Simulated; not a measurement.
Level of theory: DFT PBE, scalar-relativistic, plane waves, PAW. Settings: cutoff 420 eV, Γ-centred meshes spaced at most about 0.3 Å⁻¹ (2π included), Gaussian smearing. No spin polarisation.

Temperature and zero-point effects are left out.

Two relaxed structures of Mg2CdO3:

A.

```xyz
12
Lattice="2.7257 -4.7115 0.0000 2.7257 4.7115 0.0000 -1.8258 0.0000 5.1462" Properties=species:S:1:pos:R:3 pbc="T T T"
Mg   -0.9129    0.0000    2.5731
Mg    1.8128    1.5578    2.5731
Mg    1.8128   -1.5578    2.5731
Mg    2.7257    0.0000    0.0000
Cd    2.7257   -3.1334    0.0000
Cd    2.7257    3.1334    0.0000
O     0.0419   -1.4876    3.7314
O     3.5837   -1.4876    1.4148
O     0.0419    1.4876    3.7314
O     3.5837    1.4876    1.4148
O     2.5996    0.0000    3.8000
O     1.0260    0.0000    1.3462
```

B.

```xyz
6
Lattice="-1.5601 2.2459 4.7421 1.5601 -2.2459 4.7421 1.5601 2.2459 -4.7421" Properties=species:S:1:pos:R:3 pbc="T T T"
Mg    0.0000    0.0000    6.3418
Mg    0.0000    0.0000    3.1424
Cd    0.0000    0.0000    0.0000
O     0.0000    2.2459    2.9825
O     1.5601    0.0000    1.7596
O     0.0000    2.2459    0.0000
```

Problem. Which form is favoured at zero pressure, and by what margin per atom?

Solution. A is lower, by 11 meV/atom. A has Mg and Cd ordered on rock salt sites, space group C2/m (No. 12), 11.0 Å³/atom and a gap of 1.89 eV on its mesh; B has Mg and Cd ordered on rock salt sites, space group Immm (No. 71), 11.1 Å³/atom and a gap of 1.65 eV. Counting O atoms around Cd and Mg (those within 1.25 times the shortest such distance or 1.15 times the sum of covalent radii, 1.27 where that leaves under three), A and B both have Mg 6, Cd 6. Both come from invented guesses. The lowest form computed isn't among them: it has Mg and Cd ordered on wurtzite sites, space group Cmc2_1 (No. 36), 13.5 Å³/atom and lies 22 meV/atom below the best shown.

Kohn–Sham gaps at this level usually fall short of measured ones. Cells relaxed within their symmetry can be saddle points. Some structure types and database cells were kept out of the candidates from the start, so a known form may be missing.
